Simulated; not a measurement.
# K2PtBr6 (K2PtCl6 type): one cell under locks on the spin (series 3), part 2 of 3

Aim: hold or release the moments of K2PtBr6 (K2PtCl6 type) in several ways at one fixed cell, and compare the energies. Cell and atoms stay fixed. The cell was built by placing the elements on the sites of a structure type; the runs don't test whether it is the stable form.

DFT PBEsol+U (U_eff = 4 eV on Pt d), plane waves, PAW, no spin–orbit coupling unless a run says so. The steps go on from the part before.

### Step 3. Site moments held (series factor 0.8; the input gives the size)

Input file input.yaml:

```yaml
crystal:
  lattice:
    - [0.0, 5.17499895, 5.17499895]
    - [5.17499895, 0.0, 5.17499895]
    - [5.17499895, 5.17499895, 0.0]
  atoms:
    - { symbol: K, position: [0.25, 0.25, 0.25] }
    - { symbol: K, position: [0.75, 0.75, 0.75] }
    - { symbol: Pt, position: [0.0, 0.0, 0.0], spin: 3.2 }
    - { symbol: Br, position: [0.755, 0.245, 0.245] }
    - { symbol: Br, position: [0.245, 0.755, 0.755] }
    - { symbol: Br, position: [0.245, 0.755, 0.245] }
    - { symbol: Br, position: [0.755, 0.245, 0.755] }
    - { symbol: Br, position: [0.245, 0.245, 0.755] }
    - { symbol: Br, position: [0.755, 0.755, 0.245] }
basis:
  ecutwfc: 420
  ecutrho_ratio: 4
kpoints:
  mp_grid: { grid: [3, 3, 3] }
hamiltonian:
  xc: pbesol
  hubbard:
    sites:
      - { site: 2, l: d, u_eff: 4.0, starting_ns: [{ spin: up, occupation_matrix: s2up }, { spin: down, occupation_matrix: s2down }] }
    occupation_matrices:
      s2up:
        matrix:
          - [0.97, 0.0, 0.0, 0.0, 0.0]
          - [0.0, 0.97, 0.0, 0.0, 0.0]
          - [0.0, 0.0, 0.97, 0.0, 0.0]
          - [0.0, 0.0, 0.0, 0.97, 0.0]
          - [0.0, 0.0, 0.0, 0.0, 0.97]
      s2down:
        matrix:
          - [0.02, 0.0, 0.0, 0.0, 0.0]
          - [0.0, 0.02, 0.0, 0.0, 0.0]
          - [0.0, 0.0, 0.02, 0.0, 0.0]
          - [0.0, 0.0, 0.0, 0.02, 0.0]
          - [0.0, 0.0, 0.0, 0.0, 0.97]
    ns_hold: { iters: 8 }
scf:
  occupations: { method: gaussian, width: 0.05 }
  lower_state_search: "off"
  max_iter: 150
output:
  forces: true
  stress: true
  eigenvalues: true
  populations: true
  hubbard: { sites: [{ site: 2, l: d }] }
magnetization:
  spin_polarized: true
  spin_locking: { lock_spins: true }
```

The typed matrices put 0.97 on the chosen orbitals and 0.02 on the others, and are held for 8 cycles. The lock stays on to the end, so the result is a constrained state.

The run is started by

```bash
> dft run input.yaml --threads 4 --pin off --max-ram 6144MiB --backend cpu --events-out ev --progress --plain --runs-dir out
```

The program printed:

```text
Warning: crystal.symmetry: narrowed to the stabiliser of the occupation matrices — unitary ops 48 → 16; lowered by the specified shell (site 2, l: d); largest admitted image defect 8.9e-16, smallest excluded 9.5e-1 — at a splitting's scale: the group the occupation matrices' own texture admits
Warning: output.stress: scf.convergence.dr2_threshold = 1e-7 eV (the SCF's general default) is looser than the 9e-10 eV advised for a printed stress (1e-10 eV for each atom of the cell: 9). What an SCF threshold leaves in a stress goes as its square root, and in the free energy as the threshold itself, and one threshold admits the most on a small cell: of the crystals measured, under no hybrid functional and no lock of the moments, on runs that ended without the residual-converged pass, on stresses that held no estimate of that error, the worst erred by over 100 MPa in a component at 1e-7 eV an atom and by under 5 at 1e-10. Set scf.convergence.dr2_threshold to 9e-10 eV or tighter. The threshold is an SCF's pass mark: one that does not reach it within its budget of iterations ends unconverged, or closes short of it on a stop that the run arms, and scf.convergence.dr2_threshold's page says what that costs each kind of run
Warning: output.stress: the lock of the moments that magnetization.spin_locking holds to the close lets an SCF meet its threshold on dr2 anywhere within the lock's freeze window, and the stress can move with the moments there: no threshold on dr2 bounds that. The window is the square root of the freeze energy over magnetization.spin_locking.lambda. Set magnetization.spin_locking.freeze_energy_tol to 1e-7 of magnetization.spin_locking.lambda or tighter (1e-7 eV at magnetization.spin_locking.lambda's default), and hold the SCF's own gates tight with it: the threshold on dr2 and, on a non-collinear run, whose gate on the magnetisation can be let go, scf.convergence.magnetization_residual_energy_tol, under 2e-7 eV over the cell's volume in cubic angstroms (a run under these bars is not thereby shown to hold its stress)
Warning: RAYON_NUM_THREADS=4 ignored (pool sized by the plan → 4); use --threads N
K: projections on atomic orbitals take those of the free atom [Ne] 3s2 3p6 4s1, of charge +0.00 (hamiltonian.pseudopotentials.projection_atoms); the dataset's partial waves leave at most 2.3e-7 of an orbital's norm unspanned inside its sphere
Pt: projections on atomic orbitals take those of the free atom [Kr 4d10 4f14] 5s2 5p6 5d9 6s1, of charge +0.00 (hamiltonian.pseudopotentials.projection_atoms); the dataset's partial waves leave at most 9.1e-5 of an orbital's norm unspanned inside its sphere
Br: projections on atomic orbitals take those of the free atom [Ar 3d10] 4s2 4p5, of charge +0.00 (hamiltonian.pseudopotentials.projection_atoms); the dataset's partial waves leave at most 2.8e-6 of an orbital's norm unspanned inside its sphere
Engine: dft, aarch64-unknown-linux-gnu
Pseudopotentials: kind: paw
Pseudopotential: K, paw, valence charge 9, recommended cutoff 420 eV (normal), K.paw
Pseudopotential: Pt, paw, valence charge 18, recommended cutoff 420 eV (normal), Pt.paw
Pseudopotential: Br, paw, valence charge 7, recommended cutoff 420 eV (normal), Br.paw
Functional definition: PBEsol
  exchange = pbesol_x
  correlation = pbesol_c
Crystal: 9 atoms, lattice volume = 277.179 Å³
Basis set: ecut = 420 eV, 5521 PW (Γ), exchange–correlation on 100×100×100 points (8 copies of the dense FFT grid, shifted against one another)
Bands: 50, of which v1, the nominal top of the filled ones, is band 39 counted from 1 (38 counted from 0)
Symmetry: 16 space group operations
k-points: 6 of 27
Non-local potential: K, projectors of the file, l = 0: 3, l = 1: 2, l = 2: 2
Non-local potential: Pt, projectors of the file, l = 0: 3, l = 1: 2, l = 2: 2, l = 3: 1
Non-local potential: Br, projectors of the file, l = 0: 2, l = 1: 2, l = 2: 2
PAW form: soft (Blöchl's): semilocal exchange-correlation on the pseudo side does not see the compensation charge
PAW frozen core: K, regenerated for the run's functional, and the local potential with it (the file was generated under x = pbe(κ = 0.804, μ = 0.2195149727645171), c = pbe(β = 0.06672455060314922))
PAW frozen core: Pt, regenerated for the run's functional, and the local potential with it (the file was generated under x = pbe(κ = 0.804, μ = 0.2195149727645171), c = pbe(β = 0.06672455060314922))
PAW frozen core: Br, regenerated for the run's functional, and the local potential with it (the file was generated under x = pbe(κ = 0.804, μ = 0.2195149727645171), c = pbe(β = 0.06672455060314922))
PAW one-centre angular grid: K, 110 points (default); XC on 64 Gauss nodes
PAW one-centre angular grid: Pt, 590 points (default); XC on 64 Gauss nodes
PAW one-centre angular grid: Br, 110 points (default); XC on 64 Gauss nodes
Initial density: superposition of atomic densities (chi_scale 0.1, normalization cell, long waves kept (reshape's long-wave potential 0.00 eV rms))
Starting moments: Σ|m| = 3.2 μB on 1 of 9 sites
Initial wavefunctions: pseudopotential atomic-orbital guess
Functional: x = pbesol(κ = 0.804, μ = 0.12345679012345678), c = pbesol(β = 0.046)
SCF iter   1: F=-31817.148978 eV  HF=-31842.056100 eV  |F-HF|=2.49e1  |Δ(HF+E_count)|=         —  Δρ=3.90e-2 (↑3.26e-2 ↓3.90e-2)  dr2=2.72e1  dr2_m=7.72e-1  M=4.000 μB ∫|m|=4.023 μB  β_m=0.30  ethr=3.10e-3  ⟨swp⟩=12.8  Hψ=3283  notcnv=0
preconditioner: auto → Resta (q_TF=auto, 2.209 Å⁻¹)  ε∞=4.0  [insulator: Δε(μ)=0.898 eV  Ē_g=9.446 eV  σ=0.050 eV  W_gap=1.00  n_scr=58 (ndim 8)  ℏωp=16.4 eV  f_vac=0.001  D(μ)=0.00/eV (n_scr^D=0)  ε∞_Penn≈4.0]
spin=Collinear: Resta preconditioning applied to the charge; magnetization (m = ρ↑ − ρ↓) channel mixes plain (no charge-response kernel on spin).
SCF iter   2: F=-31833.702404 eV  HF=-31836.935005 eV  |F-HF|=3.23e0  |Δ(HF+E_count)|=    5.12e0  Δρ=2.72e-2 (↑2.46e-2 ↓2.72e-2)  dr2=4.02e0  dr2_m=1.17e0  M=1.752 μB ∫|m|=2.235 μB  β_m=0.34  ethr=3.10e-3  ⟨swp⟩=3.2  Hψ=1279  notcnv=0  defer=69
SCF iter   3: F=-31832.493096 eV  HF=-31836.173653 eV  |F-HF|=3.68e0  |Δ(HF+E_count)|=   7.61e-1  Δρ=1.80e-2 (↑1.05e-2 ↓1.80e-2)  dr2=4.15e0  dr2_m=1.72e-1  M=3.529 μB ∫|m|=3.593 μB  β_m=0.45  ethr=3.10e-3  ⟨swp⟩=3.6  Hψ=993  notcnv=0  defer=58
SCF iter   4: F=-31832.175284 eV  HF=-31835.608537 eV  |F-HF|=3.43e0  |Δ(HF+E_count)|=   5.65e-1  Δρ=2.58e-2 (↑8.33e-3 ↓2.58e-2)  dr2=4.05e0  dr2_m=4.61e-1  M=1.333 μB ∫|m|=2.097 μB  β_m=0.48  ethr=3.10e-3  ⟨swp⟩=4.4  Hψ=1454  notcnv=0  defer=64
SCF iter   5: F=-31835.100364 eV  HF=-31835.384570 eV  |F-HF|=2.84e-1  |Δ(HF+E_count)|=   2.24e-1  Δρ=8.27e-3 (↑3.52e-3 ↓8.27e-3)  dr2=3.70e-1  dr2_m=5.62e-2  M=3.351 μB ∫|m|=3.483 μB  β_m=0.48  ethr=3.10e-3  ⟨swp⟩=2.8  Hψ=878  notcnv=0  defer=56
SCF iter   6: F=-31835.211344 eV  HF=-31835.366811 eV  |F-HF|=1.55e-1  |Δ(HF+E_count)|=   1.78e-2  Δρ=6.65e-3 (↑2.80e-3 ↓6.65e-3)  dr2=2.05e-1  dr2_m=3.94e-2  M=3.298 μB ∫|m|=3.444 μB  β_m=0.74  ethr=4.74e-4  ⟨swp⟩=1.9  Hψ=607  notcnv=0  defer=62
SCF iter   7: F=-31835.280005 eV  HF=-31835.315956 eV  |F-HF|=3.60e-2  |Δ(HF+E_count)|=   5.09e-2  Δρ=3.30e-3 (↑1.36e-3 ↓3.30e-3)  dr2=4.66e-2  dr2_m=9.78e-3  M=3.130 μB ∫|m|=3.309 μB  β_m=0.82  ethr=2.62e-4  ⟨swp⟩=2.1  Hψ=557  notcnv=0  defer=68
SCF iter   8: F=-31835.274204 eV  HF=-31835.277070 eV  |F-HF|=2.87e-3  |Δ(HF+E_count)|=   3.89e-2  Δρ=9.12e-4 (↑4.25e-4 ↓9.12e-4)  dr2=3.75e-3  dr2_m=7.53e-4  M=3.005 μB ∫|m|=3.209 μB  β_m=0.91  ethr=5.98e-5  ⟨swp⟩=1.2  Hψ=534  notcnv=0  defer=68
SCF iter   9: F=-31835.264717 eV  HF=-31835.264756 eV  |F-HF|=3.91e-5  |Δ(HF+E_count)|=   1.23e-2  Δρ=1.13e-4 (↑7.09e-5 ↓1.13e-4)  dr2=5.88e-5  dr2_m=1.52e-5  M=2.949 μB ∫|m|=3.165 μB  β_m=0.91  ethr=4.81e-6  ⟨swp⟩=2.0  Hψ=669  notcnv=0  defer=68
Mixer restart at iter 9: flushing history
[... 18 lines left out ...]
Constraint outer step 1 at iter 27: max|Δm| = 1.49e0 μB  λ_eff = 1.000 eV/μB²  [c0 t0: gradient δμ = -2.973e0 eV/μB]
[... 12 lines left out ...]
Constraint outer step 2 at iter 38: max|Δm| = 4.65e-1 μB  λ_eff = 1.000 eV/μB²  [c0 t0: secant δμ = -1.352e0 eV/μB]
[... 5 lines left out ...]
Constraint outer step 3 at iter 42: max|Δm| = 2.58e-1 μB  λ_eff = 2.000 eV/μB²  (escalated)  [c0 t0: gradient δμ = -5.166e-1 eV/μB]
[... 1 line left out ...]
WARN: magnetisation constraint 0 stalled: max|Δm| = 2.58e-1 μB after 4.65e-1 (insufficient decrease); penalty doubled to λ_eff = 2.000 eV/μB² (escalation 1) — a constraint that keeps stalling ends the run as non-convergence; consider a larger constraint lambda
[... 4 lines left out ...]
Constraint outer step 4 at iter 46: max|Δm| = 1.32e-1 μB  λ_eff = 2.000 eV/μB²  [c0 t0: gradient δμ = -5.275e-1 eV/μB]
[... 4 lines left out ...]
SCF iter  50: F=-31833.212814 eV  HF=-31833.212816 eV  |F-HF|=1.75e-6  |Δ(HF+E_count)|=   2.11e-2  Δρ=3.88e-5 (↑2.12e-5 ↓3.88e-5)  dr2=7.99e-6  dr2_m=1.27e-6  M=4.000 μB ∫|m|=4.229 μB  ethr=1.88e-7  ⟨swp⟩=2.2  Hψ=969  notcnv=0  defer=76
Constraint outer step 5 at iter 50: max|Δm| = 6.83e-2 μB  λ_eff = 2.000 eV/μB²  [c0 t0: secant δμ = -5.671e-1 eV/μB]
Mixer restart at iter 50: flushing history
SCF iter  51: F=-31833.223139 eV  HF=-31833.251568 eV  |F-HF|=2.84e-2  |Δ(HF+E_count)|=         —  Δρ=3.28e-3 (↑9.66e-4 ↓3.28e-3)  dr2=4.47e-2  dr2_m=1.11e-2  M=4.000 μB ∫|m|=4.266 μB  β_m=0.63  ethr=1.02e-8  ⟨swp⟩=5.2  Hψ=2090  notcnv=0  defer=76
SCF iter  52: F=-31832.700942 eV  HF=-31832.721162 eV  |F-HF|=2.02e-2  |Δ(HF+E_count)|=   5.30e-1  Δρ=1.65e-3 (↑4.23e-4 ↓1.65e-3)  dr2=2.51e-2  dr2_m=1.33e-3  M=4.000 μB ∫|m|=4.235 μB  β_m=0.52  ethr=5.73e-5  ⟨swp⟩=2.6  Hψ=1128  notcnv=0  defer=75
SCF iter  53: F=-31832.840984 eV  HF=-31832.841041 eV  |F-HF|=5.71e-5  |Δ(HF+E_count)|=   1.20e-1  Δρ=1.71e-4 (↑1.71e-4 ↓9.44e-5)  dr2=1.15e-4  dr2_m=2.45e-5  M=4.000 μB ∫|m|=4.243 μB  β_m=0.63  ethr=3.22e-5  ⟨swp⟩=1.7  Hψ=667  notcnv=0  defer=75
SCF iter  54: F=-31832.815612 eV  HF=-31832.815613 eV  |F-HF|=1.31e-6  |Δ(HF+E_count)|=   2.54e-2  Δρ=3.59e-5 (↑2.05e-5 ↓3.59e-5)  dr2=6.05e-6  dr2_m=1.32e-6  M=4.000 μB ∫|m|=4.242 μB  β_m=0.82  ethr=1.47e-7  ⟨swp⟩=2.2  Hψ=979  notcnv=0  defer=75
SCF iter  55: F=-31832.821732 eV  HF=-31832.821733 eV  |F-HF|=5.72e-7  |Δ(HF+E_count)|=   6.12e-3  Δρ=2.01e-5 (↑1.01e-5 ↓2.01e-5)  dr2=1.57e-6  dr2_m=4.34e-7  M=4.000 μB ∫|m|=4.243 μB  β_m=0.76  ethr=7.76e-9  ⟨swp⟩=2.7  Hψ=993  notcnv=0  defer=75
SCF iter  56: F=-31832.819809 eV  HF=-31832.819809 eV  |F-HF|=6.68e-9  |Δ(HF+E_count)|=   1.92e-3  Δρ=6.26e-6 (↑4.43e-6 ↓6.26e-6)  dr2=1.92e-7  dr2_m=3.77e-8  M=4.000 μB ∫|m|=4.243 μB  β_m=0.88  ethr=2.02e-9  ⟨swp⟩=2.4  Hψ=909  notcnv=0  defer=75
SCF iter  57: F=-31832.819103 eV  HF=-31832.819103 eV  |F-HF|=5.87e-9  |Δ(HF+E_count)|=   7.05e-4  Δρ=7.44e-7 (↑6.89e-7 ↓7.44e-7)  dr2=1.05e-8  dr2_m=1.69e-10  M=4.000 μB ∫|m|=4.243 μB  β_m=0.94  ethr=1.28e-10  ⟨swp⟩=13.8  Hψ=3210  notcnv=0
SCF iter  58: F=-31832.819100 eV  HF=-31832.819100 eV  |F-HF|=2.91e-10  |Δ(HF+E_count)|=   3.76e-6  Δρ=2.53e-7 (↑2.53e-7 ↓2.28e-7)  dr2=7.96e-10  dr2_m=3.04e-11  M=4.000 μB ∫|m|=4.243 μB  ethr=1.34e-11  ⟨swp⟩=1.8  Hψ=1637  notcnv=0
SCF 1 converged in 58 iterations: F = -31832.819100 eV  dr2 = 7.96e-10
this state was not tested for a lower state beside it, because a magnetisation constraint still acts at the end of the SCF (magnetization_constraint; see scf.lower_state_search)
SCF converged after 58 iterations
Magnetization: 4.0000 μB (41.0000 up, 37.0000 down)
Absolute magnetization: 4.2382 μB (∫|ρ↑−ρ↓|, with the PAW one-centre terms)
Spin contamination: 0.1857 ħ² per cell (⟨S²⟩ above its minimum at these occupations)
Per-site moments (μB) at R_I (Å): [(0.0018085743345774663, 1.5096026383220997), (0.0018085743345774708, 1.5096026383220993), (3.1996560014603412, 1.0459966627687498), (0.055999408891709, 1.0459966627687498), (0.05599940889170905, 1.04599666276875), (0.05599940889170907, 1.0459966627687498), (0.055999408891709145, 1.04599666276875), (0.09472497080112528, 1.0459966627687498), (0.09472497080112538, 1.04599666276875)]
--- Magnetisation constraints (ε_frz = 1.0e-4 eV) ---
  site  kind      target   achieved (μB)  |Δ|max (μB)  g (eV/μB)  λ_eff  esc  ok   flags
  2     per_site  +3.2000  +3.1997        3.44e-4      -5.94e0    2.000  1    yes
Free energy (F): -31832.819100 eV
Harris-Foulkes:  -31832.819100 eV  (|F-HF|=2.91e-10)
Internal energy: -31832.819100 eV  (E = F + TS)
E sigma→0 (E₀):  -31832.819100 eV
Fermi energy:    4.192616 eV
--- Per-component energies (eV) ---
  E_band       = -848.259162
  E_kinetic    = 1936.881358
  E_local      = -6179.969672  (includes V_loc(G=0)·N_el)
  E_nonlocal   = 654.935160
  E_hartree    = 2219.007399
  E_xc         = -2093.824544
  E_vxc        = -1249.110737  (∫ρ·V_xc dr)
  E_hubbard    = 1.765214  (on-site DFT+U / exact-exchange correction)
  E_vhub       = -10.821627  (the Hubbard potential's part of the band-sum identity)
  E_paw        = -24056.500120  (= ΣΔE_a)
  E_vpaw       = -419.191722  (= ΣTr[D̂ρ^β])
  E_aug_tail   = 0.000194  (compensation charges beyond the density's cutoff)
  E_constr_dc  = -18.997656  (∫m·b dr)
  E_ewald      = -4316.170476
  E_core_change = 1.056373  (= ΣΔE_core)
  E_smearing   = -0.000000  (= −TS)
  E_closure    = 0.000013  (closes the sum)
  E_penalty    = 0.002030  (constraint; not in F)
  Σ components = -31832.819100   (vs F -31832.819100, Δ=0.00e0)
--- Specified on-site occupations, and those of the state reported ---
  electrons in the specified blocks: 5.9000 specified, 7.1760 found
  site 2 (l=d) ↓: largest change of an orbital's occupation 0.4392; electrons 1.0500 specified, 2.2455 found; spectral distance 0.6389
  site 2 (l=d) ↑: largest change of an orbital's occupation 0.0187; electrons 4.8500 specified, 4.9305 found; spectral distance 0.0363
--- Forces (eV/Å), atoms counted from 1 ---
  atom   1  K      0.00000000     0.00000000     0.00000000
  atom   2  K      0.00000000     0.00000000     0.00000000
  atom   3  Pt    -0.00000000     0.00000000     0.00000000
  atom   4  Br     0.88760705     0.00000000    -0.00000000
  atom   5  Br    -0.88760705     0.00000000     0.00000000
  atom   6  Br     0.00000000     0.88760705     0.00000000
  atom   7  Br     0.00000000    -0.88760705     0.00000000
  atom   8  Br     0.00000000     0.00000000     0.82427316
  atom   9  Br     0.00000000     0.00000000    -0.82427316
  max |Σ_I F_I| component: 1.11e-16 eV/Å
--- Stress (GPa, compression-positive) ---
        3.051357       0.000000       0.000000
        0.000000       3.051357       0.000000
        0.000000       0.000000       2.305102
  P = ⅓ Tr σ = 2.8026 GPa (28.026 kbar)
--- Band table (eV; the first three rows and the last of 12) ---
  k-point 0 ↑: bands = ["-106.8130", "-61.4857", "-60.5691", "-60.5691", "-25.1388", "-25.1376", "-12.5578", "-12.1956", "-11.3232", "-11.3232", "-11.1839", "-10.3717", "-10.3175", "-10.1045", "-10.1045", "-8.8023", "-8.7020", "-8.7020", "-8.6889", "-8.6889", "-8.6832", "-8.6719", "-8.5628", "-3.8600", "-0.2517", "-0.0539", "-0.0539", "0.9401", "0.9401", "1.1476", "2.3715", "2.3715", "2.4309", "2.7243", "2.8276", "2.8276", "3.2991", "3.2991", "3.4420", "3.4907", "3.6242", "5.0089", "7.6465", "8.6188", "9.2051", "9.2797", "9.3199", "9.3199", "9.3742", "10.4282"]
  k-point 1 ↑: bands = ["-106.8130", "-61.4857", "-60.5691", "-60.5691", "-25.1385", "-25.1379", "-12.5680", "-12.2080", "-11.3228", "-11.3227", "-11.1012", "-10.4272", "-10.3166", "-10.1512", "-10.0520", "-8.9035", "-8.7490", "-8.6880", "-8.6824", "-8.6713", "-8.6605", "-8.6446", "-8.5735", "-3.6075", "-0.3870", "0.2294", "0.3388", "1.0655", "1.1810", "1.3540", "1.8175", "1.9800", "2.0823", "2.4787", "2.5595", "2.6579", "2.7932", "2.9169", "3.1278", "3.3536", "3.5129", "5.9543", "8.6399", "9.1719", "9.3056", "9.9497", "10.0365", "10.3467", "10.3717", "10.7440"]
  k-point 2 ↑: bands = ["-106.8130", "-61.4857", "-60.5691", "-60.5691", "-25.1385", "-25.1380", "-12.5668", "-12.2222", "-11.3238", "-11.3223", "-11.0721", "-10.3961", "-10.3161", "-10.1321", "-10.1195", "-8.9272", "-8.7158", "-8.6872", "-8.6853", "-8.6768", "-8.6687", "-8.6556", "-8.5775", "-3.5171", "-0.0933", "0.1054", "0.2956", "0.8017", "1.3922", "1.5887", "1.7383", "2.2006", "2.2189", "2.2869", "2.4789", "2.5630", "2.5861", "2.6000", "2.7582", "3.2802", "3.4810", "6.2964", "8.9039", "9.6877", "9.8530", "10.0827", "10.1998", "10.5165", "10.6524", "10.8411"]
  k-point 5 ↓: bands = ["-93.0357", "-47.1361", "-46.6848", "-46.6848", "-25.1374", "-25.1373", "-10.6131", "-10.2168", "-10.2123", "-9.9668", "-9.9596", "-9.8360", "-8.6887", "-8.6731", "-8.6667", "-8.6643", "-8.6605", "-8.6360", "-0.9470", "-0.4012", "-0.2827", "0.4173", "0.6787", "0.6798", "0.7598", "0.9045", "1.0514", "1.9508", "2.0129", "2.0948", "2.1096", "2.1513", "2.5771", "2.8096", "2.9376", "2.9801", "3.1856", "5.1499", "5.1841", "6.0124", "6.9429", "9.6838", "10.0476", "10.0523", "10.2722", "10.8874", "10.8945", "10.9912", "11.2918", "11.3501"]
Occupation matrices written to <dir>
--- Löwdin populations: 9 sites ---
  site symbol       q [e]    m [muB]
     0      K      8.3055     0.0031
     1      K      8.3055     0.0031
     2     Pt     16.1221     2.9062
     3     Br      7.4527     0.1257
     4     Br      7.4527     0.1257
     5     Br      7.4527     0.1257
     6     Br      7.4527     0.1257
     7     Br      7.4244     0.1852
     8     Br      7.4244     0.1852
  spilling = 0.007785 (of n_electrons = 78.000000)
--- Occupation matrices: 1 shell (run DFT+U table (all-electron-ortho-atomic); ε = 4.41e-4) ---
  Pt2 d_5D: site group Oh (m-3m)
  Pt2 d_5D up     Tr n = 4.9305  λ = 0.984 0.984 0.986 0.988 0.989  [2× xz 0.50 (T2g 1.00) T2g(1.00) | xy 1.00 (T2g 1.00) T2g(1.00) | z2 1.00 (Eg 1.00) Eg(1.00) | x2-y2 1.00 (Eg 1.00) Eg(1.00)]
  Pt2 d_5D dn     Tr n = 2.2455  λ = 0.192 0.192 0.415 0.459 0.987  [2× xz 0.50 (T2g 1.00) T2g(1.00) | x2-y2 1.00 (Eg 1.00) Eg(1.00) | z2 1.00 (Eg 1.00) Eg(1.00) | xy 1.00 (T2g 1.00) T2g(1.00)]
  specified occupation → Pt2 d_5D up: matrix, ‖Δ‖_F = 0.0363, Tr Δ = -0.0805, displaced = 0.0403, d_λ = 0.0363; orbital distance = 0.0000
  specified occupation → Pt2 d_5D dn: matrix, ‖Δ‖_F = 0.6389, Tr Δ = -1.1955, displaced = 0.5977, d_λ = 0.6389; orbital distance = 0.0000
  Tr n, λ and their labels are of the run-group-symmetrised matrices; stabiliser: 16 of 96 elements of G0×{1,Θ} (closed), max defect 2.1e-15 at τ = 9.4e-5
```

Run time: 21 s. Hardware: 4 threads of Arm Neoverse V1, shared host; peak memory 0.8 GiB.

It ends with a gap on the mesh of 1.14 eV, pressure 2.8 GPa, moments in spheres Pt 3.20; Br 0.06, 0.09 μB, largest force component 0.89 eV/Å, 16 symmetry operations imposed. The constraint stalled on the way, as the log tells.

How the shells are filled (orbitals counted by the eigenvalues of the occupation matrices):

```csv
shell,channel,electrons,over 0.8,0.2 to 0.8,under 0.2
Pt 5d (atom 3),up,4.93,5,0,0
Pt 5d (atom 3),down,2.25,1,2,2
```

(Continued in part 3 of 3.)
